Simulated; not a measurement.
This is a single-point calculation with the program on LaN in the zincblende structure; the level of theory is r2SCAN. The cell was relaxed with r2SCAN and then strained (epitaxial -2.04 % in the xy plane, free normal strain +3.15 %), with the atoms relaxed again with r2SCAN; k points keep the names of the unstrained zone.

Input (YAML):
```yaml
crystal:
  lattice:
    - [0.0, 2.7452158182, 2.890520549]
    - [2.7452158182, 0.0, 2.890520549]
    - [2.7452158182, 2.7452158182, 0.0]
  atoms:
    - { symbol: La, position: [0.0, 0.0, 0.0] }
    - { symbol: "N", position: [0.25, 0.25, 0.25] }
kpoints:
  mp_grid: { grid: [8, 8, 8] }
  band_path:
    path:
      - [0.0, 0.0, 0.0]
      - [-0.5, -0.5, 0.0]
      - [-0.375, -0.375, 0.25]
      - [-0.375, 0.0, 0.375]
      - [0.0, 0.0, 0.5]
      - [-0.5, -0.25, 0.25]
      - [0.0, 0.5, 0.5]
    npoints: 1
hamiltonian:
  xc: r2scan
scf:
  occupations: { method: fixed }
  n_extra_bands: 4
output:
  forces: true
  stress: true
  eigenvalues: true
```

Run as `dft run input.yaml --threads 4 --pin off --max-ram 3686MiB --backend cpu --events-out ev --progress --plain --runs-dir out`. It took 3.4 s on 4 threads of Arm Neoverse V1, on a shared host; peak host memory 0.49 GiB.

The output, standing remarks left out:
```
Pseudopotential: La, paw, valence charge 11, recommended cutoff 500 eV (meta_gga)
Pseudopotential: N, paw, valence charge 5, recommended cutoff 500 eV (meta_gga)
Functional definition: r2SCAN
Crystal: 2 atoms, lattice volume = 43.567 Å³
Basis set: ecut = 500 eV, 1115 PW (Γ)
Bands: 12, of which v1, the nominal top of the filled ones, is band 8 counted from 1 (7 counted from 0)
Symmetry: 8 space group operations
Space group: I-4m2 (ITA 119)
k-points: 59 of 512 (time reversal used)
SCF 1 converged in 7 iterations: F = -6652.358896 eV  dr2 = 8.51e-9
NSCF: frozen V_eff on 7 k-points
SCF converged after 7 iterations
Free energy (F): -6652.358896 eV
Fermi energy:    9.303553 eV
--- Per-component energies (eV) ---
  E_band       = -37.838856
  E_kinetic    = 323.485348
  E_local      = -573.397797
  E_nonlocal   = 139.483099
  E_hartree    = 193.964214
  E_xc         = -192.964953
  E_vxc        = -246.947175
  E_paw        = -5566.129002
  E_vpaw       = -81.800955
  E_vtau       = 13.408865
  E_ewald      = -976.838769
  E_core_change = 0.038948
--- Stress (GPa, compression-positive) ---
        1.202928       0.000000       0.000000
        0.000000       1.202928       0.000000
        0.000000       0.000000      -0.000838
  P = ⅓ Tr σ = 0.8017 GPa (8.017 kbar)
```

bands.tsv, columns around the gap (it counts bands from 0):
```tsv
# k_distance	band_3	band_4	band_5	band_6	band_7	band_8	band_9	band_10	band_11
# fermi_ev = 9.303553
# [0, 0, 0] at k_distance = 0.000000
# [-0.5, -0.5, 0] at k_distance = 1.086861
# [-0.375, -0.375, 0.25] at k_distance = 1.491463
# [-0.375, 0, 0.375] at k_distance = 2.186507
# [0, 0, 0.5] at k_distance = 2.881552
# [-0.5, -0.25, 0.25] at k_distance = 3.670679
# [0, 0.5, 0.5] at k_distance = 4.898959
# levels_relative_to = fermi_ev
0.000	-14.777	-12.450	-2.157	-2.078	-2.078	1.479	4.157	4.318	4.318
1.087	-15.198	-10.586	-2.585	-0.057	-0.057	2.341	3.529	4.482	4.623
1.491	-15.108	-10.529	-1.952	-0.501	-0.339	2.283	3.756	4.359	4.524
2.187	-15.189	-10.671	-2.029	-0.536	-0.346	2.380	3.912	4.277	4.541
2.882	-14.927	-11.165	-1.567	-1.417	-0.631	2.850	4.091	4.203	4.215
3.671	-15.297	-10.486	-1.401	-1.194	-0.209	2.511	3.611	4.368	4.443
4.899	-15.232	-10.812	-2.657	-0.106	0.000	2.548	3.757	4.410	4.638
```
In order the rows are Γ, X, U, K, L, W, X.

r2SCAN gives an indirect gap of 1.48 eV, from X to Γ; the least direct gap is 2.40 eV at X. With the atoms held, the mean pressure is +0.80 GPa (compression positive).

Simulation only: spin-unpolarised, and no claim that this is the phase found in nature.

Spin-orbit coupling is left out.
